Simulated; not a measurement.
## InAs (F-43m) under biaxial strain in the (001) plane

Aim: how do the optical modes of InAs (F-43m) shift and split under this strain?

Program: an electronic-structure code. Level of theory: DFT r2SCAN, scalar-relativistic, plane waves, PAW; PAW set soft_1. Results are calculated unless marked as measured.

The database entry behind the starting cell differs from later determinations by our own check (about 0.4 % short), so it need not match the best structure at ambient conditions.

## Step 1: The starting structure

Symmetry: F-43m, No. 216, cubic system. Conventional cell: a = 6.036 Å, b = 6.036 Å, c = 6.036 Å, α = 90.00°, β = 90.00°, γ = 90.00°. Nearest to As lie 4 In at 2.61 Å. In has 4 As at 2.61 Å nearest. Farther neighbours are not listed.

Structure file:

```cif
data_structure
_symmetry_space_group_name_H-M 'F-43m'
_symmetry_Int_Tables_number 216
_cell_length_a 6.0360
_cell_length_b 6.0360
_cell_length_c 6.0360
_cell_angle_alpha 90.000
_cell_angle_beta 90.000
_cell_angle_gamma 90.000
_cell_volume 219.91
loop_
_atom_site_label
_atom_site_type_symbol
_atom_site_symmetry_multiplicity
_atom_site_Wyckoff_symbol
_atom_site_fract_x
_atom_site_fract_y
_atom_site_fract_z
_atom_site_occupancy
As1 As 4 c 0.25000 0.25000 0.25000 1
In1 In 4 a 0.00000 0.00000 0.00000 1
```

## Step 2: Bringing the structure to rest

The cell and atoms are relaxed, since residual forces and stress would shift the frequencies.

The input, input.yaml:

```yaml
crystal:
  lattice:
    - [0.0, 3.018, 3.018]
    - [3.018, 0.0, 3.018]
    - [3.018, 3.018, 0.0]
  atoms:
    - { symbol: As, position: [0.75, 0.75, 0.75] }
    - { symbol: In, position: [0.0, 0.0, 0.0] }
kpoints:
  mp_grid: { grid: [10, 10, 10] }
hamiltonian:
  xc: r2scan
  pseudopotentials: { kind: paw, paw: { folder: soft_1 } }
scf:
  occupations: { method: gaussian, width: 0.01 }
output:
  forces: true
  stress: true
  eigenvalues: true
  write_density: true
  write_potential: true
  elf: true
  volumetric_format: npy
relax:
  adjacent_minimum: "off"
  f_tol: 0.005
  max_steps: 80
  cell: { stress_tol: 0.05 }
```

Started as:

```bash
$ dft run input.yaml --threads 4 --pin off --max-ram 10240MiB --backend cpu --events-out ev --progress --plain --runs-dir out
```

Numbers of over 12 decimals in the logs are rounded to 6 here.

The program printed:

```text
Engine: dft, aarch64-unknown-linux-gnu
Pseudopotentials: kind: paw
Pseudopotential: As, paw, valence charge 15, recommended cutoff 500 eV (meta_gga), soft_1/As.paw
Pseudopotential: In, paw, valence charge 13, recommended cutoff 500 eV (meta_gga), soft_1/In.paw
Functional definition: r2SCAN
  parameter k0 = 0.174
  parameter k1 = 0.065
  parameter a1 = 4.9479
  exchange = r2scan_x(k0 = k0, k1 = k1, a1 = a1)
  correlation = r2scan_c
Crystal: 2 atoms, lattice volume = 54.978 Å³
Basis set: ecut = 500 eV, 1411 PW (Γ), exchange–correlation on 128×128×128 points (64 copies of the dense FFT grid, shifted against one another)
Bands: 18, of which v1, the nominal top of the filled ones, is band 14 counted from 1 (13 counted from 0)
Symmetry: 24 space group operations
Space group: F-43m (ITA 216), of the structure as read, at distance tolerance 3.8e-5 Å
k-points: 47 of 1000 (time reversal used)
Non-local potential: As, projectors of the file, l = 0: 2, l = 1: 2, l = 2: 3, l = 3: 1
Non-local potential: In, projectors of the file, l = 0: 2, l = 1: 2, l = 2: 2, l = 3: 1
PAW form: soft (Blöchl's): semilocal exchange-correlation on the pseudo side does not see the compensation charge
PAW frozen core: As, regenerated for the run's functional (the file was generated under x = pbe(κ = 0.804, μ = 0.219515), c = pbe(β = 0.066725))
PAW frozen core: In, regenerated for the run's functional (the file was generated under x = pbe(κ = 0.804, μ = 0.219515), c = pbe(β = 0.066725))
PAW one-centre angular grid: As, 590 points (default); XC on 160 Gauss nodes
PAW one-centre angular grid: In, 590 points (default); XC on 160 Gauss nodes
Initial density: superposition of atomic densities (chi_scale 0.1, normalization cell, long waves kept (reshape's long-wave potential 0.00 eV rms))
Initial wavefunctions: pseudopotential atomic-orbital guess
Functional: x = r2scan, c = r2scan; τ floored in thin density (d = 2e-4 eV/Å³)
iter 1 solved again at ethr=1.70e-3 eV; its pass at ethr=3.10e-3 eV (dr2=4.75e-1 eV) is discarded
SCF iter   1: F=—  HF=-10477.224732 eV  |F-HF|=—  |Δ(HF+E_count)|=         —  Δρ=3.28e-2  dr2=4.79e-1  dr2_τ=1.23e-2  ethr=1.70e-3  ⟨swp⟩=1.0  Hψ=5518  notcnv=0
preconditioner: auto → none  [insulator: Δε(μ)=0.209 eV  Ē_g=15.608 eV  σ=0.010 eV  W_gap=1.00  n_scr=14 (ndim 8)  ℏωp=21.2 eV  f_vac=0.007  D(μ)=0.00/eV (n_scr^D=0)  ε∞_Penn≈2.9]
SCF iter   2: F=—  HF=-10477.228815 eV  |F-HF|=—  |Δ(HF+E_count)|=   4.08e-3  Δρ=1.54e-2  dr2=8.68e-2  dr2_τ=1.09e-3  ethr=1.70e-3  ⟨swp⟩=2.1  Hψ=1138  notcnv=0
SCF iter   3: F=—  HF=-10477.238327 eV  |F-HF|=—  |Δ(HF+E_count)|=   9.51e-3  Δρ=2.61e-3  dr2=6.05e-3  dr2_τ=1.61e-4  ethr=3.10e-4  ⟨swp⟩=2.1  Hψ=1725  notcnv=0
SCF iter   4: F=—  HF=-10477.235435 eV  |F-HF|=—  |Δ(HF+E_count)|=   2.89e-3  Δρ=7.87e-4  dr2=2.02e-4  dr2_τ=6.30e-6  ethr=2.16e-5  ⟨swp⟩=3.0  Hψ=1871  notcnv=0
SCF iter   5: F=—  HF=-10477.235465 eV  |F-HF|=—  |Δ(HF+E_count)|=   2.96e-5  Δρ=2.31e-4  dr2=9.98e-6  dr2_τ=3.78e-7  ethr=7.23e-7  ⟨swp⟩=2.0  Hψ=1455  notcnv=0
SCF iter   6: F=—  HF=-10477.235469 eV  |F-HF|=—  |Δ(HF+E_count)|=   4.06e-6  Δρ=7.04e-5  dr2=1.08e-6  dr2_τ=3.54e-8  ethr=3.56e-8  ⟨swp⟩=2.0  Hψ=1504  notcnv=0
SCF iter   7: F=-10477.235469 eV  HF=-10477.235469 eV  |F-HF|=4.61e-9  |Δ(HF+E_count)|=   5.17e-7  Δρ=3.38e-6  dr2=7.99e-9  dr2_τ=1.39e-10  ethr=3.57e-10  ⟨swp⟩=6.9  Hψ=5572  notcnv=0
SCF 1 converged in 7 iterations: F = -10477.235469 eV  dr2 = 7.99e-9
  greatest PAW one-centre occupation: 0.999 electrons in one spin orbital (limit 2), on the As atom at site 0 (counted from 0), in its partial waves of l = 2
relax step   1: F+E_penalty+E_count = -10477.23546938 eV  Δ(F+E_penalty+E_count) = +0.000e0 eV  max|allowed force component| = 1.136e-16 eV/Å  Δτ_max = 0.0000 Å  P = +2.231 GPa  Ω = 54.978 Å³  (7 SCF iters, dr2 threshold 1.00e-7 eV, accepted)
Crystal: 2 atoms, lattice volume = 57.794 Å³
Basis set: ecut = 500 eV, 1459 PW (Γ), exchange–correlation on 128×128×128 points (64 copies of the dense FFT grid, shifted against one another)
Initial density: handed on by an earlier stage of this run
Initial wavefunctions: those handed on with the density
iter 1 solved again at ethr=6.15e-6 eV; its pass at ethr=3.10e-3 eV (dr2=1.72e-3 eV) is discarded
SCF iter   1: F=—  HF=-10477.207653 eV  |F-HF|=—  |Δ(HF+E_count)|=         —  Δρ=1.33e-3  dr2=1.68e-3  dr2_τ=1.11e-2  ethr=6.15e-6  ⟨swp⟩=2.0  Hψ=5510  notcnv=0
preconditioner: auto → none  [insulator: Δε(μ)=0.083 eV  Ē_g=15.243 eV  σ=0.010 eV  W_gap=1.00  n_scr=14 (ndim 8)  ℏωp=20.7 eV  f_vac=0.119  D(μ)=0.00/eV (n_scr^D=0)  ε∞_Penn≈2.8]
SCF iter   2: F=—  HF=-10477.246939 eV  |F-HF|=—  |Δ(HF+E_count)|=   3.93e-2  Δρ=1.45e-3  dr2=2.00e-3  dr2_τ=1.25e-5  ethr=6.02e-6  ⟨swp⟩=3.2  Hψ=1692  notcnv=0
SCF iter   3: F=—  HF=-10477.246540 eV  |F-HF|=—  |Δ(HF+E_count)|=   3.99e-4  Δρ=6.05e-4  dr2=1.51e-4  dr2_τ=3.64e-6  ethr=6.02e-6  ⟨swp⟩=2.2  Hψ=1220  notcnv=0
SCF iter   4: F=—  HF=-10477.246579 eV  |F-HF|=—  |Δ(HF+E_count)|=   3.88e-5  Δρ=1.39e-4  dr2=7.33e-6  dr2_τ=7.31e-7  ethr=5.38e-7  ⟨swp⟩=2.0  Hψ=1692  notcnv=0
SCF iter   5: F=—  HF=-10477.246578 eV  |F-HF|=—  |Δ(HF+E_count)|=   1.51e-6  Δρ=6.92e-5  dr2=3.58e-6  dr2_τ=6.05e-8  ethr=2.62e-8  ⟨swp⟩=2.0  Hψ=1343  notcnv=0
SCF iter   6: F=-10477.246577 eV  HF=-10477.246577 eV  |F-HF|=2.99e-8  |Δ(HF+E_count)|=   5.38e-7  Δρ=8.87e-6  dr2=5.22e-8  dr2_τ=6.86e-10  ethr=7.14e-10  ⟨swp⟩=7.0  Hψ=5468  notcnv=0
SCF 2 converged in 6 iterations: F = -10477.246577 eV  dr2 = 5.22e-8
relax step   2: F+E_penalty+E_count = -10477.24657710 eV  Δ(F+E_penalty+E_count) = -1.111e-2 eV  max|allowed force component| = 2.877e-17 eV/Å  Δτ_max = 0.0000 Å  P = -0.787 GPa  Ω = 57.794 Å³  energy of the carried Pulay correction = -1.884e-4 eV  (6 SCF iters, dr2 threshold 2.00e-7 eV, accepted)
Crystal: 2 atoms, lattice volume = 57.032 Å³
iter 1 solved again at ethr=3.82e-7 eV; its pass at ethr=3.10e-3 eV (dr2=1.07e-4 eV) is discarded
SCF iter   1: F=—  HF=-10477.245943 eV  |F-HF|=—  |Δ(HF+E_count)|=         —  Δρ=3.43e-4  dr2=1.06e-4  dr2_τ=7.53e-4  ethr=3.82e-7  ⟨swp⟩=2.8  Hψ=5680  notcnv=0
preconditioner: auto → none  [insulator: Δε(μ)=0.053 eV  Ē_g=15.325 eV  σ=0.010 eV  W_gap=1.00  n_scr=14 (ndim 8)  ℏωp=20.9 eV  f_vac=0.102  D(μ)=0.00/eV (n_scr^D=0)  ε∞_Penn≈2.9]
SCF iter   2: F=—  HF=-10477.248723 eV  |F-HF|=—  |Δ(HF+E_count)|=   2.78e-3  Δρ=3.63e-4  dr2=1.19e-4  dr2_τ=6.16e-7  ethr=3.78e-7  ⟨swp⟩=2.8  Hψ=1577  notcnv=0
SCF iter   3: F=—  HF=-10477.248706 eV  |F-HF|=—  |Δ(HF+E_count)|=   1.67e-5  Δρ=1.44e-4  dr2=1.02e-5  dr2_τ=4.47e-7  ethr=3.78e-7  ⟨swp⟩=2.0  Hψ=1031  notcnv=0
SCF iter   4: F=—  HF=-10477.248706 eV  |F-HF|=—  |Δ(HF+E_count)|=   3.12e-7  Δρ=3.80e-5  dr2=6.66e-7  dr2_τ=4.93e-8  ethr=3.63e-8  ⟨swp⟩=2.0  Hψ=1501  notcnv=0
SCF iter   5: F=—  HF=-10477.248706 eV  |F-HF|=—  |Δ(HF+E_count)|=   9.00e-8  Δρ=1.75e-5  dr2=2.29e-7  dr2_τ=3.59e-9  ethr=7.14e-10  ⟨swp⟩=9.0  Hψ=6764  notcnv=0
SCF iter   6: F=-10477.248706 eV  HF=-10477.248706 eV  |F-HF|=1.01e-9  |Δ(HF+E_count)|=   4.03e-8  Δρ=2.15e-6  dr2=2.54e-9  dr2_τ=3.92e-11  ethr=7.14e-10  ⟨swp⟩=9.9  Hψ=5574  notcnv=0
SCF 3 converged in 6 iterations: F = -10477.248706 eV  dr2 = 2.54e-9
relax step   3: F+E_penalty+E_count = -10477.24870601 eV  Δ(F+E_penalty+E_count) = -2.129e-3 eV  max|allowed force component| = 3.744e-17 eV/Å  Δτ_max = 0.0000 Å  P = -0.066 GPa  Ω = 57.032 Å³  energy of the carried Pulay correction = -1.383e-4 eV  (6 SCF iters, dr2 threshold 2.00e-7 eV, accepted)
[...]
relax step   4: F+E_penalty+E_count = -10477.24872393 eV  Δ(F+E_penalty+E_count) = -1.792e-5 eV  max|allowed force component| = 4.698e-17 eV/Å  Δτ_max = 0.0000 Å  P = +0.003 GPa  Ω = 56.963 Å³  energy of the carried Pulay correction = -1.338e-4 eV  (4 SCF iters, dr2 threshold 1.08e-8 eV, accepted)
Initial wavefunctions: pseudopotential atomic-orbital guess (no wavefunctions were taken with the density)
iter 1 solved again at ethr=8.35e-8 eV; its pass at ethr=3.10e-3 eV (dr2=2.34e-5 eV) is discarded
SCF iter   1: F=—  HF=-10477.247990 eV  |F-HF|=—  |Δ(HF+E_count)|=         —  Δρ=3.68e-4  dr2=1.40e-6  dr2_τ=1.18e-7  ethr=8.35e-8  ⟨swp⟩=3.1  Hψ=6731  notcnv=0
preconditioner: auto → none  [insulator: Δε(μ)=0.083 eV  Ē_g=15.327 eV  σ=0.010 eV  W_gap=1.00  n_scr=14 (ndim 8)  ℏωp=20.9 eV  f_vac=0.106  D(μ)=0.00/eV (n_scr^D=0)  ε∞_Penn≈2.9]
SCF iter   2: F=—  HF=-10477.248783 eV  |F-HF|=—  |Δ(HF+E_count)|=   7.92e-4  Δρ=1.84e-4  dr2=3.50e-7  dr2_τ=5.00e-6  ethr=4.99e-9  ⟨swp⟩=2.0  Hψ=1422  notcnv=0
SCF iter   3: F=—  HF=-10477.248871 eV  |F-HF|=—  |Δ(HF+E_count)|=   8.84e-5  Δρ=1.00e-5  dr2=3.69e-8  dr2_τ=1.11e-8  ethr=1.25e-9  ⟨swp⟩=2.4  Hψ=1368  notcnv=0
SCF iter   4: F=—  HF=-10477.248871 eV  |F-HF|=—  |Δ(HF+E_count)|=   2.73e-7  Δρ=1.73e-6  dr2=1.29e-9  dr2_τ=1.70e-10  ethr=1.32e-10  ⟨swp⟩=2.0  Hψ=1504  notcnv=0
SCF iter   5: F=—  HF=-10477.248871 eV  |F-HF|=—  |Δ(HF+E_count)|=   2.32e-9  Δρ=8.27e-7  dr2=3.23e-10  dr2_τ=1.93e-11  ethr=4.61e-12  ⟨swp⟩=2.0  Hψ=1026  notcnv=0
SCF iter   6: F=-10477.248871 eV  HF=-10477.248871 eV  |F-HF|=2.00e-11  |Δ(HF+E_count)|=  4.95e-10  Δρ=1.13e-7  dr2=9.00e-12  dr2_τ=1.59e-13  ethr=1.00e-12  ⟨swp⟩=4.3  Hψ=4061  notcnv=0
SCF 5 converged in 6 iterations: F = -10477.248871 eV  dr2 = 9.00e-12
relax step   5: F+E_penalty+E_count = -10477.24887139 eV  Δ(F+E_penalty+E_count) = -1.475e-4 eV  max|allowed force component| = 3.486e-17 eV/Å  Δτ_max = 0.0000 Å  P = +0.006 GPa  Ω = 56.963 Å³  stress off target by 5.62e-3 GPa  SCF on the basis re-selected at this cell (its energy is not comparable with the rows above)  (6 SCF iters)
basis re-selected at this cell: Δ(F+E_penalty+E_count) = -1.475e-4 eV, ΔP = +0.002 GPa vs the last step (what re-selecting the basis moved, of the pressure what is left beyond the Pulay correction that the steps carried, after the strain that the cell walked since its last selection, with what the two solves' SCF thresholds leave and, on support functions, any second-order correction that the steps lacked; it is no m [...]
SCF converged after 6 iterations
Free energy (F): -10477.248871 eV
Harris-Foulkes:  -10477.248871 eV  (|F-HF|=2.00e-11)
Internal energy: -10477.248871 eV  (E = F + TS)
E sigma→0 (E₀):  -10477.248871 eV
Fermi energy:    7.092825 eV
--- Per-component energies (eV) ---
  E_band       = -344.769086
  E_kinetic    = 315.804181
  E_local      = -3519.906307  (includes V_loc(G=0)·N_el)
  E_nonlocal   = -65.672419
  E_hartree    = 1749.356609
  E_xc         = -197.333212
  E_vxc        = -172.470068  (∫ρ·V_xc dr)
  E_paw        = -6260.925943  (= ΣΔE_a)
  E_vpaw       = -411.872988  (= ΣTr[D̂ρ^β])
  E_aug_tail   = -0.000046  (compensation charges beyond the density's cutoff)
  E_vtau       = 10.635404  (kinetic-family band-sum trace: ∫τ·v_τ [+ j·A + Jᵃ·Aᵃ] dr)
  E_ewald      = -2498.079889
  E_core_change = -0.491845  (= ΣΔE_core)
  E_smearing   = -0.000000  (= −TS)
  E_closure    = -0.000000  (closes the sum)
  Σ components = -10477.248871   (vs F -10477.248871, Δ=0.00e0)
--- Forces (eV/Å), atoms counted from 1 ---
  atom   1  As     0.00000000     0.00000000    -0.00000000
  atom   2  In    -0.00000000     0.00000000     0.00000000
  max |Σ_I F_I| component: 6.91e-17 eV/Å
--- Stress (GPa, compression-positive) ---
        0.005622       0.000000      -0.000000
       -0.000000       0.005622       0.000000
       -0.000000       0.000000       0.005622
  P = ⅓ Tr σ = 0.0056 GPa (0.056 kbar)
--- Band table (eV; the first three rows and the last of 47) ---
  k-point 0: bands = [... 10 lower, -5.0478, 7.0506, 7.0506, 7.0506, 7.1337, 11.3163, 11.3163, 11.3163]
  k-point 1: bands = [... 10 lower, -4.9440, 5.6330, 6.9272, 6.9272, 8.2038, 11.3707, 11.5033, 11.5033]
  k-point 2: bands = [... 10 lower, -4.6501, 4.1199, 6.6461, 6.6461, 8.6001, 11.8820, 11.8820, 11.9910]
  k-point 46: bands = [... 10 lower, -3.0269, 1.3819, 4.1996, 4.2918, 11.0044, 11.1783, 13.1846, 13.9365]
--- Relaxed structure (4 steps of the walk, 4 accepted, 1 SCFs on fresh bases) ---
  F+E_penalty+E_count = -10477.24887139 eV   max|allowed force component| = 3.486e-17 eV/Å   (the final SCF, on the basis selected at the relaxed cell)
  cell:  # Å, volume = 56.9635 Å³
    - [0, 3.053905, 3.053905]
    - [3.053905, 0, 3.053905]
    - [3.053905, 3.053905, 0]
  atoms:
    - { symbol: As, position: [0.75, 0.75, 0.75] }
    - { symbol: In, position: [0, 0, 0] }
```

Elapsed: 15 s, on 4 threads of Arm Neoverse V2, shared host; peak memory 0.54 GiB; 59 s of CPU time.

Step by step:

```csv
step,energy less that of the first step (eV),largest force component (eV/Å),pressure (GPa),volume (Å³)
1,0.0000,0.0000,2.23,54.98
2,-0.0111,0.0000,-0.79,57.79
3,-0.0132,0.0000,-0.07,57.03
4,-0.0133,0.0000,0.00,56.96
5*,-0.0134,0.0000,0.01,56.96
```

Relaxation steps marked * repeat the geometry before them on a plane-wave basis chosen anew for their cell, so energy and pressure can jump there.

Forces are held to the 24 operations that the run works with; a distortion that breaks them can't arise in this run.

```csv
"conventional cell, symmetrised",before,after,change
a (Å),6.036,6.108,+1.2 %
b (Å),6.036,6.108,+1.2 %
c (Å),6.036,6.108,+1.2 %
volume (Å³/atom),27.49,28.48,+3.6 %
```

Final coordinates:

```cif
data_structure
_symmetry_space_group_name_H-M 'P 1'
_symmetry_Int_Tables_number 1
_cell_length_a 4.3189
_cell_length_b 4.3189
_cell_length_c 4.3189
_cell_angle_alpha 60.000
_cell_angle_beta 60.000
_cell_angle_gamma 60.000
_cell_volume 56.96
loop_
_atom_site_label
_atom_site_type_symbol
_atom_site_fract_x
_atom_site_fract_y
_atom_site_fract_z
_atom_site_occupancy
As1 As 0.75000 0.75000 0.75000 1
In2 In 0.00000 0.00000 0.00000 1
```

Numbers from this step:

```yaml
pressure: 0.005622 GPa
gap_on_the_k_mesh: 0.08313 eV
volume_per_atom: 28.48 Å³
```

ELF in the ac plane of a cell with a along [110], b along [-110] and c along [001] of the cube at fractional y = 0.000, with atoms of As and In within 0.2 Å of it. It is the smooth field of the valence electrons, not physical close to the nuclei.

Ten even steps from '0' (0.01) to '9' (0.74), each cell a mean:
```
013233333320013233333320
223211012232223211012232
222200001222222200001222
221100000122221100000122
110000000011110000000011
000000000000000000000000
000001110000000001110000
000134542000000134542000
001478876300001478876300
014788888520014788888520
026875468741026875468741
248961148862248961148862
247972159953247972159953
235997689732235997689732
123699998421123699998421
002367774310002367774310
```
Columns run along a (8.6 Å), rows up along c (6.1 Å), edges of the conventional cell, whose origin can differ from the input's. Atoms in or near the plane, at fractional coordinates: As at (0.75, 0.25), As at (0.25, 0.25), In at (0.50, 0.00), In at (0.00, 0.00).

Valence density in the ac plane of a cell with a along [110], b along [-110] and c along [001] of the cube at fractional y = 0.000, with atoms of As and In within 0.2 Å of it. It is the smooth field of the valence electrons, not physical close to the nuclei.

Ten steps, logarithmic in the rise over the least value, from '_' (0 e/Å³) to '@' (33 e/Å³), each cell a mean:
```
**++--..__________..==****++--..__________..==**
==--..____________..::====--..____________..::==
....________________........________________....
________________________________________________
________________________________________________
________________________________________________
________________________________________________
________________________________________________
__________....____________________....__________
________..::::....______________..::::....______
______..::++**==....__________..::++**==....____
____....==@@@@##::..________....==@@@@##::..____
......::==%%@@**::............::==%%@@**::......
--::....::--==::::....::--::....::--==::::....::
**==::..............--++**==::..............--++
##**--..________..::++**##**--..________..::++**
```
Columns run along a (8.6 Å), rows up along c (6.1 Å), edges of the conventional cell, whose origin can differ from the input's. Atoms in or near the plane, at fractional coordinates: As at (0.75, 0.25), As at (0.25, 0.25), In at (0.50, 0.00), In at (0.00, 0.00).

Electrostatic potential energy in the ac plane of a cell with a along [110], b along [-110] and c along [001] of the cube at fractional y = 0.000, with atoms of As and In within 0.2 Å of it. With pseudopotentials it is smooth inside the atoms' cores, unlike the true potential.

Ten even steps from '_' (-30 eV) to '@' (12 eV), each cell a mean:
```
____--##@@@@@@@@%%++..______--##@@@@@@@@%%++..__
..::**%%@@@@@@@@@@##==....::**%%@@@@@@@@@@##==..
**##%%@@@@@@@@@@@@%%##****##%%@@@@@@@@@@@@%%##**
%%@@@@@@@@@@@@@@@@@@@@@@%%@@@@@@@@@@@@@@@@@@@@@@
@@@@@@@@@@@@@@@@@@@@@@@@@@@@@@@@@@@@@@@@@@@@@@@@
@@@@@@@@@@@@@@@@@@@@@@@@@@@@@@@@@@@@@@@@@@@@@@@@
@@@@@@@@@@@@@@@@@@@@@@@@@@@@@@@@@@@@@@@@@@@@@@@@
@@@@@@@@@@@@@@@@@@@@@@@@@@@@@@@@@@@@@@@@@@@@@@@@
@@@@@@@@@@%%%%@@@@@@@@@@@@@@@@@@@@%%%%@@@@@@@@@@
@@@@@@@@##++++**%%@@@@@@@@@@@@@@##++++**%%@@@@@@
@@@@@@##++##%%++**%%@@@@@@@@@@##++##%%++**%%@@@@
@@@@@@****@@@@%%++%%@@@@@@@@@@****@@@@%%++%%@@@@
%%%%%%**++@@@@##++%%%%%%%%%%%%**++@@@@##++%%%%%%
--++####++++**++**%%**==--++####++++**++**%%**==
__..==%%%%######%%**::____..==%%%%######%%**::__
____::##@@@@@@@@%%++________::##@@@@@@@@%%++____
```
Columns run along a (8.6 Å; values clipped at the 3rd and 97th percentile), rows up along c (6.1 Å), edges of the conventional cell, whose origin can differ from the input's. Atoms in or near the plane, at fractional coordinates: As at (0.75, 0.25), As at (0.25, 0.25), In at (0.50, 0.00), In at (0.00, 0.00).

In this step the volume went from 27.49 to 28.48 Å³/atom.

[end of part 1 of 2]

[Logs are printed without paths, hosts, clocks, repeated set-up lines and the standing remarks that a program may print on its own settings, such as how far it seeks lower states.]

[Hosts, paths, dates, database ids (printed as entryN), source tags and the programs' standing remarks are cut or masked in the printed files.]
